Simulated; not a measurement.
Si2As (R-3m) at 2 levels of theory

One geometry, relaxed with PBE; plane waves with PAW potentials, scalar-relativistic. No spin polarisation. Gaps are the least over mesh and band path; pressure is positive in compression.

```xyz
6
Lattice="1.8821 1.0866 11.9198 -1.8821 1.0866 11.9198 0.0000 -2.1733 11.9198" Properties=species:S:1:pos:R:3 pbc="T T T"
Si    0.0000    0.0000   12.3338
Si    0.0000    0.0000   23.4255
Si    0.0000    0.0000   14.6855
Si    0.0000    0.0000   21.0737
As    0.0000    0.0000   31.9178
As    0.0000    0.0000    3.8415
```

| level | cutoff (eV) | k mesh | gap (eV) | pressure (GPa) |
| --- | --- | --- | --- | --- |
| PBE | 420 | 12×12×12 | 0.86 | 0.0 |

Problem. What comes out on the same cell with r2SCAN?

Solution.
```tsv
level	cutoff (eV)	k mesh	gap (eV)	pressure (GPa)
r2SCAN	500	12×12×12	1.10	-1.6
```

The cell holds layers, chains or molecules and no dispersion correction was added, so their binding is poorly described.

The structure comes from a proposed guess; another structure or a mixture of phases may lie lower.

Wall-clock times with 6 atoms in the input, where recorded: PBE cell relaxation (2 runs), 42 to 96 s each; PBE single point, 4.4 min; r2SCAN single point, 5.8 min. They ran on one thread of Intel Xeon Platinum 8375C (Ice Lake). Each time covers all that its run computed. The hosts were shared, and the program was a development build.
